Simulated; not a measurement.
Theory: DFT PBE, scalar-relativistic, plane waves, PAW. Settings: cutoff 420 eV, Γ-centred meshes spaced at most about 0.3 Å⁻¹, and about 0.25 Å⁻¹ or finer for metals (2π included), Gaussian smearing. No spin polarisation.

All energies are static (0 K, no zero-point motion).

Compare these two cells of TiHg3Sb2, each relaxed at this level.

A.

```
Ti Hg Sb
1.0
     4.64718    0.00000    0.00000
     0.00000    4.64718    0.00000
     0.00000    0.00000    7.00700
Ti Hg Sb
1 3 2
Direct
  0.00000 0.00000 0.00000
  0.50000 0.50000 0.00000
  0.00000 0.50000 0.31811
  0.50000 0.00000 0.68189
  0.00000 0.50000 0.74032
  0.50000 0.00000 0.25968
```

B.

```
Ti Hg Sb
1.0
     4.51272    0.00000    0.00000
    -2.25636    3.90813    0.00000
     0.00000    0.00000    9.16266
Ti Hg Sb
1 3 2
Cartesian
  0.0000 0.0000 0.0000
  0.0000 0.0000 4.5813
  0.0000 2.6054 1.1967
  2.2564 1.3027 7.9660
  0.0000 2.6054 6.7826
  2.2564 1.3027 2.3800
```

Question: Which is lower in energy, and by how much?

Answer: A is lower, by 79 meV/atom. A has space group P-4m2 (No. 115), 25.2 Å³/atom and no gap on its mesh; B has space group P-3m1 (No. 164), 26.9 Å³/atom and no gap. Counting Sb atoms around Hg and Ti (those within 1.25 times the shortest such distance or 1.15 times the sum of covalent radii, 1.27 where that leaves under three; a plus sign parts nearer from farther groups; the shortest distance is added where it exceeds 1.18 times the sum of covalent radii; a slash parts the counts of unlike sites), A has Ti 4, Hg 4/1+4 and B has Ti 6 from 3.5 Å, Hg 3+1/6 from 3.4 Å. The denser one is the lower, and pressure would at first widen the difference. Even the lower one lies +0.05 eV/atom against the reference forms of the elements (uncorrected), so neither is stable at this level. In A, around Ti lie 4 Sb at 2.95 Å and 8 Hg at 3.22–3.29 Å; Hg on a site of symmetry -4m2 is surrounded by 4 Sb at 2.95 Å, 4 Hg at 3.22 Å and 4 Ti at 3.29 Å; around Sb lie 2 Ti at 2.95 Å, 3 Hg at 2.95–2.96 Å and 4 Hg at 3.31 Å; 1 more site not described. In B, around Ti lie 6 Hg at 2.87 Å and 6 Sb at 3.53 Å; around Hg on a site of symmetry -3m lie 6 Sb at 3.41 Å, 12 Hg at 4.27–4.51 Å and 2 Ti at 4.58 Å; Sb is surrounded by 3 Hg at 2.86 Å, 4 Hg at 3.41–3.58 Å and 3 Ti at 3.53 Å; 1 more site not described. Both come from invented guesses.

These runs have no spin–orbit coupling, which can matter for Hg and Sb. Cells relaxed within their symmetry can be saddle points.
